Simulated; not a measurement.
Below is a relaxed structure of EuN. The cell was found from a structure generator's guess, not taken from experiment.

All numbers below come from DFT PBE, scalar-relativistic, plane waves, PAW. Cutoff 420 eV, Γ-centred mesh, Gaussian smearing, collinear spin.

```
CELL_PARAMETERS angstrom
3.07292 0.00000 0.00000
0.00000 3.07292 0.00000
0.00000 0.00000 3.07292
ATOMIC_POSITIONS crystal
Eu 0.50000 0.50000 0.50000
N 0.00000 0.00000 0.00000
```

Energies over the elements count from the elements' standard structures at the same level (N₂ as a molecule), with no fitted energy shifts.

Task: Find its symmetry and describe it.

Result: Pm-3m (No. 221), the caesium chloride type. Conventional cell: a = 3.073 Å. Eu is surrounded by 8 N at 2.66 Å and 6 Eu at 3.07 Å; around N lie 8 Eu at 2.66 Å and 6 N at 3.07 Å.

Task: How far does it lie from the elements in energy?

Result: −0.41 eV/atom. Whether it is stable depends on the other phases of the system, which aren't compared here.

Task: Is it a metal?

Result: Yes, bands cross the Fermi level on the 18×18×18 mesh.

Task: Which magnetic moments does it keep?

Result: 3.00 μB per atom net, the space between the atoms included; by site: Eu 6.4; N -0.5 μB.

The last run used collinear spin, an 18×18×18 mesh for its 2-atom cell and Gaussian smearing of 0.10 eV. The 4f shell of Eu is treated without a Hubbard U, which places its levels poorly. The magnetic state reached may not be the lowest. Symmetry constrained the relaxation, so the result can be a saddle point.

Wall times with 2 atoms in the input, where recorded: PBE single point, 7.5 s; PBE cell relaxation (2 runs), 35 to 89 s each. They ran on one thread of Arm Neoverse V1. Launch command: `dft run input.yaml --threads 1 --pin off --max-ram 2048MiB --backend cpu --events-out ev --progress --plain --runs-dir out`. Each time covers all that its run computed. The hosts were shared, so the times are rough. The program was a development build.
